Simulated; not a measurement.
CsCdF₃, cubic perovskite, relaxed with r2SCAN. The symmetry is Pm-3m (No. 221, cubic); a = 4.476 Å in the conventional setting, 17.94 Å³ an atom. Cs has 12 F at 3.17 Å; Cd has 6 F at 2.24 Å; F has 2 Cd at 2.24 Å and 4 Cs at 3.17 Å.

The axes x, y and z are those of this cell:
```
Cs Cd F
1.0
     4.47636    0.00000    0.00000
     0.00000    4.47636    0.00000
     0.00000    0.00000    4.47636
Cs Cd F
1 1 3
Direct
  0.00000 0.00000 0.00000
  0.50000 0.50000 0.50000
  0.50000 0.50000 0.00000
  0.50000 0.00000 0.50000
  0.00000 0.50000 0.50000
```

Unstrained: With PBE the valence top lies at R and the conduction bottom at Γ, 3.389 eV higher; the smallest vertical gap, at Γ, is 4.525 eV. The r2SCAN gap is indirect, 4.148 eV (R to Γ), below the direct gap of 5.359 eV at Γ. The HSE06 gap is indirect, 5.415 eV (R to Γ), below the direct gap of 6.706 eV at Γ. Meshes: PBE 6×6×6, r2SCAN 6×6×6, HSE06 4×4×4. Strains are changes of length per length, and xy shears are angles. After each strain the atoms were relaxed again with r2SCAN within the symmetry that the strain leaves, so tilts or polar shifts that break it weren't tested; points keep the names that they have in the unstrained zone. All values are calculated for a non-magnetic cell, which may be hypothetical.

Task: Estimate what isotropic +1.0 % on every length does to the gap.

Result: PBE: the gap goes from 3.389 to 3.327 eV (-0.062 eV). r2SCAN: the gap goes from 4.148 to 4.079 eV (-0.069 eV). HSE06: the gap goes from 5.415 to 5.342 eV (-0.073 eV). The r2SCAN energy rises by 3.1 meV an atom.

Task: One strain changed the r2SCAN stress by xx +0.41, yy +0.41, zz +1.22 GPa (compression positive) and the gap by -0.003 eV (PBE), -0.003 eV (r2SCAN), -0.002 eV (HSE06). Which kind of strain was it, and roughly how large?

Result: Uniaxial -1.0 % along z, other directions held. The pattern of the stress gives the kind; the size needs the stiffness, so it is an estimate.

Task: Estimate what xy shear, engineering strain (angle) -2.0 % does to the gap.

Result: PBE: the gap goes from 3.389 to 3.388 eV (-0.001 eV). r2SCAN: the gap goes from 4.148 to 4.147 eV (-0.001 eV). HSE06: the gap goes from 5.415 to 5.414 eV (-0.001 eV). The r2SCAN energy rises by 0.5 meV an atom.

Task: Estimate what isotropic -1.0 % on every length does to the gap.

Result: PBE: the gap goes from 3.389 to 3.450 eV (+0.061 eV). r2SCAN: the gap goes from 4.148 to 4.215 eV (+0.067 eV). HSE06: the gap goes from 5.415 to 5.487 eV (+0.072 eV). The r2SCAN energy rises by 3.4 meV an atom.

The runs are scalar-relativistic, without spin-orbit coupling.

The meshes of the hybrids are coarse, so their gaps aren't converged to the digits shown.

Wall times with 5 atoms in the input: PBE single point (5 runs), 4.9 to 8.4 s each; r2SCAN single point (5 runs), 11 to 23 s each; HSE06 single point (5 runs), 2.3 to 3.4 min each. They ran on 2 threads (processor not recorded). Launch command: `dft run input.yaml --threads 2 --pin off --max-ram 2211MiB --backend cpu --events-out ev --progress --plain --runs-dir out`. The times give a sense of scale, and aren't a controlled comparison. The program was a development build.
